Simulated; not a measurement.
## Br started on a Se site in zincblende ZnSe, 64 atoms, charge 0

All numbers come from an electronic-structure code (PAW, plane waves, no spin–orbit coupling) at the single k point (¼, ¼, ¼) without its symmetry partners. The atoms were relaxed with PBEsol in a fixed cell; other functionals are single points on those atoms unless said otherwise. The valence top and gap of the host come from its small cell on a dense mesh, with the band extrema sought between the mesh points, lined up by the mean potential, PBEsol gap 1.24 eV, r²SCAN gap 1.94 eV.

Cell: a = 11.267 Å, b = 11.267 Å, c = 11.267 Å, α = 90.00°, β = 90.00°, γ = 90.00°.

Nearest atoms after relaxation, from the placed atom (for vacancies from the middle of the vacant sites): Zn at 2.64 Å, Zn at 2.65 Å, Zn at 2.65 Å, Zn at 2.65 Å.

Chemical potentials μ are those of reference phases of the elements at zero temperature by the same functional (the usual solids, diamond for C, grey Sn, and the molecules H2, N2, O2, F2, Cl2, Br2 and S8).

| functional | E(defect) − E(host) − Σ nμ + q·E_VBM (eV) | monopole (eV) | alignment (eV) | formation energy at E_F = VBM (eV) | moment (μB) | wall time, shared host |
| --- | --- | --- | --- | --- | --- | --- |
| PBEsol | 1.40 | 0.00 | 0.00 | 1.40 | 0.0 | 8.9 s on NVIDIA GB200 (relaxation) |

Problem. Estimate the formation energy and moment that r²SCAN gives on these atoms.

Solution. 1.99 eV at E_F = VBM, moment 0.8 μB.

r²SCAN one-electron levels near the gap (the ten most localised at most), from the host's valence top:

| level (eV) | spin | filling | atoms sharing it | element of the atom with most weight |
| --- | --- | --- | --- | --- |
| -0.21 | down | 1.00 | 48.0 | spread |
| -0.21 | down | 1.00 | 48.0 | spread |
| -0.20 | up | 1.00 | 48.0 | spread |
| -0.20 | up | 1.00 | 48.0 | spread |

All elements are taken at their own reference at once; growth conditions shift these energies, within the limits that competing phases set.

One k point and a cell of this size can leave errors of several tenths of an eV in such numbers.
